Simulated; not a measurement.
Structure: CdI2 built on the 3R-MoS2 prototype, at its r2SCAN+rVV10 minimum. Space group R3m (No. 160), trigonal; a = 4.127 Å, c = 21.726 Å in the conventional setting, 35.61 Å³ an atom. Cd is surrounded by 6 I at 3.04 Å; I is surrounded by 3 Cd at 3.04 Å.

```cif
data_structure
_symmetry_space_group_name_H-M 'R3m:H'
_symmetry_Int_Tables_number 160
_cell_length_a 4.1270
_cell_length_b 4.1270
_cell_length_c 21.7258
_cell_angle_alpha 90.000
_cell_angle_beta 90.000
_cell_angle_gamma 120.000
_cell_volume 320.46
loop_
_atom_site_label
_atom_site_type_symbol
_atom_site_symmetry_multiplicity
_atom_site_Wyckoff_symbol
_atom_site_fract_x
_atom_site_fract_y
_atom_site_fract_z
_atom_site_occupancy
Cd1 Cd 3 a 0.66667 0.33333 0.33329 1
I1 I 3 a 0.33333 0.66667 0.24657 1
I2 I 3 a 0.66667 0.33333 0.08681 1
```

The questions ask for values computed with an electronic-structure code on this geometry. (Calculated; non-magnetic; the phase may be known or hypothetical.)

(1) What gap does LDA give, and where are the band edges?

(2) How does the gap change from LDA to PBE+SOC (8×8×8)?

(3) Estimate the gap with r2SCAN on 8×8×8.

(4) Roughly how does the cost of the LDA run (8×8×8) compare with r2SCAN's (8×8×8)?

(5) What are ε∞ and the Born charges with PBE?

(6) What do these levels agree on?

## Answers

(1) With LDA the valence top lies at T and the conduction bottom at Γ, 1.48 eV higher; the smallest vertical gap, at Γ, is 1.62 eV.

(2) The PBE+SOC gap is indirect, 1.34 eV (T to k = (-0.151, -0.151, 0.380)), below the direct gap of 1.53 eV at Γ. The gap differs by -0.14 eV from LDA's.

(3) With r2SCAN the valence top lies at T and the conduction bottom at k = (-0.151, -0.151, 0.380), 2.10 eV higher; the smallest vertical gap, at Γ, is 2.38 eV. The gap differs by +0.62 eV from LDA's.

(4) About 0.4 times as much (40 core-seconds against 110 core-seconds, on 2 threads of Arm Neoverse N1, on a shared host).

(5) The clamped-ion dielectric constant comes out as 5.78 along x and y, 5.55 along z. Born charges, averaged over directions: Cd +2.50, I -1.25 e.

(6) Among these functionals the gap stays indirect.

Only the levels marked +SOC include spin-orbit coupling.

Where an edge lies off the special points, it is a point of the mesh or the k point where a search put PBE's edge or least direct gap, reused for the other functionals, whose own edges may lie a little apart.

Coordinates of k points refer to the reciprocal vectors of the primitive cell of the runs.

PBE's own run along the path (1.72 eV) came before the search for the edges and missed one, so it isn't listed.
